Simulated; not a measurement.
# Competing defect configurations in wurtzite AlP, charge −1

Calculated with an electronic-structure code (density functional theory, PAW, plane waves); no spin–orbit coupling unless a column names it. Supercell Al48P48F, charge −1, a = 11.585 Å, b = 13.377 Å, c = 12.676 Å, α = 90.00°, β = 90.00°, γ = 90.00°, the single k point (¼, ¼, ¼). All starts hold the same atoms, so total energies compare directly. Each was relaxed with PBEsol in a fixed cell; other functionals are single points on PBEsol atoms.

Starts (places in fractions of the cell):
- start 1: F started at a second open point at (0.582, 0.542, 0.594)
- start 2: F started in the widest void at (0.667, 0.500, 0.594)

**Question.** Which start is likely to end lowest, and by about how much?

**Answer.** All starts ended in one structure, by their energies and neighbours.

| start | PBEsol energy above the lowest (eV) | HSE06 energy above the lowest (eV) | moment (μB, PBEsol) | nearest atoms at the end (Å) |
| --- | --- | --- | --- | --- |
| start 1 | 0.00 | 0.00 | 0 (no spin) | Al 2.07, Al 2.07, Al 2.12, P 2.80 |
| start 2 | 0.00 | 0.00 | 0 (no spin) | Al 2.07, Al 2.09, Al 2.11, P 2.79 |

 In start 1 an atom moved over 1.2 Å, so the end is another structure than the start's name says.

Nearest atoms count from the first placed atom, else from the first vacant site. Each end is a point of small forces, not tested as a minimum, and a lower structure may exist that no start reached.

Wall times with 97 atoms in the input: PBEsol relaxation (2 runs), 13 to 18 s each; HSE06 single point (2 runs), 42 to 49 s each. They ran on one NVIDIA GB300 GPU, with 8 threads of Arm Neoverse V2. Launch command: `dft run in.yaml --threads 8 --pin off --max-ram 118750MiB --runs-dir r --events-out ev --progress --plain --backend cuda --devices 0,`. Each time covers all that its run computed. The hosts were shared with other jobs. The program was a development build.
